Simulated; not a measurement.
The calculation used an electronic-structure code, DFT PBE, scalar-relativistic, plane waves, PAW. Settings: cutoff 420 eV, Γ-centred meshes spaced at most about 0.3 Å⁻¹, and about 0.25 Å⁻¹ or finer for metals (2π included), Gaussian smearing. No spin polarisation.

Each guess is relaxed in cell and atoms at zero pressure, on a coarse mesh first where it starts far from rest and then on a converged one. The steps can't lower the symmetry of the start, but it can rise. Energies are static (0 K, no zero-point motion).

Two unrelaxed guesses for TaAl2N3:

A.

```
CELL_PARAMETERS angstrom
5.43688 0.00000 0.00000
-2.71844 4.70848 0.00000
0.00000 0.00000 3.08022
ATOMIC_POSITIONS crystal
Ta 0.00000 0.00000 0.50000
Al 0.33333 0.66667 0.50000
Al 0.66667 0.33333 0.50000
N 0.33333 0.33333 0.00000
N 0.00000 0.66667 0.00000
N 0.66667 0.00000 0.00000
```

B.

```
CELL_PARAMETERS angstrom
3.33735 0.00000 0.00000
-1.66868 2.89023 0.00000
0.00000 0.00000 8.17481
ATOMIC_POSITIONS crystal
Ta 0.00000 0.00000 0.00000
Al 0.33333 0.66667 0.66667
Al 0.66667 0.33333 0.33333
N 0.66667 0.33333 0.83333
N 0.00000 0.00000 0.50000
N 0.33333 0.66667 0.16667
```

Question: Where do they end, and which end is lower?

Answer: B ends lower, by 0.47 eV/atom. A: P-62m at 13.1 Å³/atom → P-62m at 9.9 Å³/atom; B: P-3m1 at 13.1 Å³/atom → P-3m1 at 9.2 Å³/atom. Counting N atoms around Al and Ta (those within 1.25 times the shortest such distance or 1.15 times the sum of covalent radii), the end of A and the end of B both have Ta 6, Al 6. End of A. Conventional cell: a = 5.003 Å, c = 2.728 Å. Ta has 6 N at 2.17 Å, 2 Ta at 2.73 Å and 6 Al at 2.89 Å; Al has 6 N at 2.15 Å, 5 Al at 2.73–2.89 Å and 3 Ta at 2.89 Å; N is surrounded by 4 Al at 2.15 Å and 2 Ta at 2.17 Å. End of B. Conventional cell: a = 2.898 Å, c = 7.616 Å. Ta is surrounded by 6 N at 2.25 Å, 6 Ta at 2.90 Å and 6 Al at 3.12 Å; Al is surrounded by 6 N at 2.02–2.05 Å, 9 Al at 2.89–2.90 Å and 3 Ta at 3.12 Å; N on a site of symmetry 3m has 3 Al at 2.02 Å and 3 Ta at 2.25 Å; 1 more site not described.

Ends held by symmetry can be saddle points. Neither end is the lowest form computed: that has space group R3m (No. 160) and lies 91 meV/atom below the better end. These runs have no spin–orbit coupling, which can matter for Ta. Some structure types and database cells were kept out of the candidates from the start, so a known form may be missing.
